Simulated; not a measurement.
Computed with an electronic-structure code, DFT PBE, scalar-relativistic, plane waves, PAW. All cells share a 420 eV cutoff and Γ-centred k meshes spaced at most about 0.3 Å⁻¹ (about 0.25 or finer for metals, 2π included). No spin polarisation in the final relaxations.

Temperature and zero-point effects are left out.

Two forms of LuSb were relaxed alike.

A.

```cif
data_structure
_symmetry_space_group_name_H-M 'P4/mmm'
_symmetry_Int_Tables_number 123
_cell_length_a 3.7051
_cell_length_b 3.7051
_cell_length_c 3.8099
_cell_angle_alpha 90.000
_cell_angle_beta 90.000
_cell_angle_gamma 90.000
_cell_volume 52.30
loop_
_atom_site_label
_atom_site_type_symbol
_atom_site_symmetry_multiplicity
_atom_site_Wyckoff_symbol
_atom_site_fract_x
_atom_site_fract_y
_atom_site_fract_z
_atom_site_occupancy
Lu1 Lu 1 d 0.50000 0.50000 0.50000 1
Sb1 Sb 1 a 0.00000 0.00000 0.00000 1
```

B.

```cif
data_structure
_symmetry_space_group_name_H-M 'P4/nmm:1'
_symmetry_Int_Tables_number 129
_cell_length_a 5.5510
_cell_length_b 5.5510
_cell_length_c 3.4115
_cell_angle_alpha 90.000
_cell_angle_beta 90.000
_cell_angle_gamma 90.000
_cell_volume 105.12
loop_
_atom_site_label
_atom_site_type_symbol
_atom_site_symmetry_multiplicity
_atom_site_Wyckoff_symbol
_atom_site_fract_x
_atom_site_fract_y
_atom_site_fract_z
_atom_site_occupancy
Lu1 Lu 2 a 0.00000 0.00000 0.00000 1
Sb1 Sb 2 c 0.00000 0.50000 0.39607 1
```

Question: Which would you expect to be lower, and how large is the difference?

Answer: B is lower, by 49 meV/atom. A has the tetragonally distorted caesium chloride type, space group P4/mmm (No. 123), 26.2 Å³/atom and no gap on its mesh; B has space group P4/nmm (No. 129), 26.3 Å³/atom and no gap. Counting Sb atoms around Lu (those within 1.25 times the shortest such distance or 1.15 times the sum of covalent radii; a plus sign parts nearer from farther groups), A has Lu 8 and B has Lu 4+4. Both come from invented guesses. A third cell relaxed alike, in P-6m2, lies 56 meV/atom below the lower of the two.

These runs have no spin–orbit coupling, which can matter for Sb. Cells relaxed within their symmetry can be saddle points.

Run times: 3 of the runs behind this (PBE cell relaxation; inputs of 2 to 4 atoms) took 2.3 to 6 min of wall time each, on one thread of Arm Neoverse V2. Launch command: `dft run input.yaml --threads 1 --pin off --max-ram 2560MiB --backend cpu --events-out ev --progress --plain --runs-dir out`. The hosts were shared, so the times are rough. The program was a development build.
